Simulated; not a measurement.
An input:

```yaml
crystal:
  lattice:
    - [-1.5415035469, 1.5415035469, 1.5415035469]
    - [1.5415035469, -1.5415035469, 1.5415035469]
    - [1.5415035469, 1.5415035469, -1.5415035469]
  atoms:
    - { symbol: Ir, position: [0.0, 0.0, 0.0] }
hamiltonian:
  xc: rpbe
  pseudopotentials:
    kind: paw
    paw:
      Ir: "pseudopotentials/Ir.paw"
basis:
  ecutwfc: 420
  fft_grid_basis: typed
kpoints:
  mp_grid: { grid: [16, 16, 16], shift: [0, 0, 0] }
magnetization:
  spin_polarized: false
scf:
  occupations: { method: fermi_dirac, width: 0.1 }
  lower_state_search: "off"
output:
  stress: true
```

Output

```
Engine: dft, x86_64-unknown-linux-gnu
Pseudopotentials: kind: paw
Pseudopotential: Ir, paw, valence charge 17, recommended cutoff 420 eV (normal) 
Functional definition: RPBE
  parameter kappa = 0.804
  parameter beta = 0.06672455060314922
  exchange = rpbe_x(kappa = kappa, mu = beta*pi^2/3)
  correlation = pbe_c(beta = beta)
Crystal: 1 atoms, lattice volume = 14.652 Å³
Basis set: ecut = 420 eV, 321 PW (Γ)
Bands: 13, of which v1, the nominal top of the filled ones, is band 9 counted from 1 (8 counted from 0)
Symmetry: 48 space group operations
Space group: Im-3m (ITA 229), of the structure as read, at distance tolerance 2.4e-5 Å
k-points: 145 of 4096
Non-local potential: Ir, projectors of the file, l = 0: 3, l = 1: 2, l = 2: 2, l = 3: 1
PAW form: soft (Blöchl's): semilocal exchange-correlation on the pseudo side does not see the compensation charge
PAW frozen core: Ir, regenerated for the run's functional, and the local potential with it (the file was generated under x = pbe(κ = 0.804, μ = 0.2195149727645171), c = pbe(β = 0.06672455060314922))
PAW one-centre angular grid: Ir, 590 points (default); XC on 64 Gauss nodes
Initial density: superposition of atomic densities (neutral atoms: chi_scale 0, normalization atom), corrected by the library's trained network
Initial wavefunctions: pseudopotential atomic-orbital guess
Functional: x = rpbe, c = pbe(β = 0.06672455060314922)
SCF iter   1: F=—  HF=-11948.142531 eV  |F-HF|=—  |Δ(HF+E_count)|=         —  Δρ=6.33e-3  dr2=2.99e-3  ethr=1.77e-3  ⟨swp⟩=5.0  Hψ=9533  notcnv=0
SCF iter   2: F=—  HF=-11948.142581 eV  |F-HF|=—  |Δ(HF+E_count)|=   4.99e-5  Δρ=2.61e-3  dr2=2.03e-4  ethr=1.76e-5  ⟨swp⟩=2.5  Hψ=3818  notcnv=0
SCF iter   3: F=—  HF=-11948.142834 eV  |F-HF|=—  |Δ(HF+E_count)|=   2.53e-4  Δρ=1.33e-3  dr2=4.64e-5  ethr=1.20e-6  ⟨swp⟩=2.3  Hψ=2683  notcnv=0
SCF iter   4: F=—  HF=-11948.142930 eV  |F-HF|=—  |Δ(HF+E_count)|=   9.58e-5  Δρ=2.77e-4  dr2=2.12e-6  ethr=2.73e-7  ⟨swp⟩=2.0  Hψ=2383  notcnv=0
iter 5 did not close the SCF: its close was put off for the readings that it lacked (scf_convergence_deferred on its scf_iter line)
SCF iter   5: F=-11948.142934 eV  HF=-11948.142934 eV  |F-HF|=4.63e-8  |Δ(HF+E_count)|=   4.62e-6  Δρ=2.87e-5  dr2=2.74e-8  ethr=1.25e-8  ⟨swp⟩=2.1  Hψ=2577  notcnv=0
SCF iter   6: F=-11948.142934 eV  HF=-11948.142934 eV  |F-HF|=1.22e-10  |Δ(HF+E_count)|=   5.45e-8  Δρ=1.39e-6  dr2=5.26e-11  ethr=1.61e-10  ⟨swp⟩=1.8  Hψ=6273  notcnv=0
SCF 1 converged in 6 iterations: F = -11948.142934 eV  dr2 = 5.26e-11
SCF converged after 6 iterations
Free energy (F): -11948.142934 eV
Harris-Foulkes:  -11948.142934 eV  (|F-HF|=1.22e-10)
Internal energy: -11948.067927 eV  (E = F + TS)
E sigma→0 (E₀):  -11948.105431 eV
Entropy (-TS):   -0.075007 eV (-75.007 meV/atom)
Fermi energy:    24.551800 eV
--- Per-component energies (eV) ---
  E_band       = -94.551021
  E_kinetic    = 624.021307
  E_local      = -1106.910609  (includes V_loc(G=0)·N_el)
  E_nonlocal   = 72.552978
  E_hartree    = 423.490441
  E_xc         = -268.035365
  E_vxc        = -299.756042  (∫ρ·V_xc dr)
  E_paw        = -9237.004362  (= ΣΔE_a)
  E_vpaw       = -231.439641  (= ΣTr[D̂ρ^β])
  E_aug_tail   = 0.000066  (compensation charges beyond the density's cutoff)
  E_ewald      = -2456.150862
  E_core_change = -0.031522  (= ΣΔE_core)
  E_smearing   = -0.075007  (= −TS)
  E_closure    = -0.000000  (closes the sum)
  Σ components = -11948.142934   (vs F -11948.142934, Δ=0.00e0)
--- Stress (GPa, compression-positive) ---
       13.252738       0.000000      -0.000000
        0.000000      13.252738      -0.000000
        0.000000       0.000000      13.252738
  P = ⅓ Tr σ = 13.2527 GPa (132.527 kbar)
```

Launched by

```sh
dft run input.yaml --threads 2 --pin off --max-ram 5120MiB --backend cpu --events-out ev --progress --plain --runs-dir out
```

On 2 threads of Intel(R) Xeon(R) Platinum 8488C (Sapphire Rapids) (shared host) this took about 0.94 s of wall time and 1.4 s of CPU time.
